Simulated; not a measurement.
A free-standing Janus 2H monolayer of SbSCl was relaxed with 5 functionals, cell and atoms free, the symmetry of the start kept (meshes: PBE 12×12×1, r2SCAN 12×12×1, PBEsol 12×12×1, LDA 12×12×1, HSE06 6×6×1). Spin-unpolarised throughout. Whether this structure exists isn't addressed.

The LDA result:
```yaml
crystal:
  lattice:
    - [3.71824, 0.00000, 0.00000]
    - [-1.85912, 3.22009, 0.00000]
    - [0.00000, 0.00000, 30.03914]
  atoms:
    - { symbol: Sb, position: [0.33333, 0.66667, 0.30343] }
    - { symbol: S, position: [0.66667, 0.33333, 0.35448] }
    - { symbol: Cl, position: [0.66667, 0.33333, 0.24092] }
```
The sheet repeats along a and b alone.

The sheet's in-plane cell has a = 3.718 Å, b = 3.718 Å (γ = 120.0°), and its outermost atoms lie 3.41 Å apart along the normal. Around Sb lie 3 S at 2.64 Å and 3 Cl at 2.85 Å; around S lie 3 Sb at 2.64 Å; around Cl lie 3 Sb at 2.85 Å.

(1) What lattice does r2SCAN give?

(2) How does the cell change with HSE06?

(3) Held at the r2SCAN cell, what mean stress do LDA and PBE find, and does its sign point to their own minimum?

Answers

(1) a = 3.803 Å; the area differs by +4.6 % from LDA's. Sb has 3 S at 2.67 Å and 3 Cl at 2.91 Å; S has 3 Sb at 2.67 Å; Cl has 3 Sb at 2.91 Å.

(2) a = 3.804 Å; the area differs by +4.7 % from LDA's. Around Sb lie 3 S at 2.66 Å and 3 Cl at 2.89 Å; around S lie 3 Sb at 2.66 Å; around Cl lie 3 Sb at 2.89 Å.

(3) Yes. LDA -1.73 N/m, and its relaxed area is -4.4 % from r2SCAN's; PBE +0.68 N/m, and its relaxed area is +1.7 % from r2SCAN's. Compression counts positive, so a positive stress asks for a larger cell.

Wall times with 3 atoms in the input: LDA single point, 5 s; PBE band structure, 5.5 s; LDA relaxation, 17 s; PBEsol relaxation, 21 s; PBE relaxation, 33 s; r2SCAN relaxation, 36 s; HSE06 relaxation, 4.7 min. They ran on 4 threads of Intel Xeon 6975P-C (Granite Rapids). Launch command: `dft run input.yaml --threads 4 --pin off --max-ram 5529MiB --backend cpu --events-out ev --progress --plain --runs-dir out`. Each time covers all that its run computed. The hosts were shared, and the program was a development build.
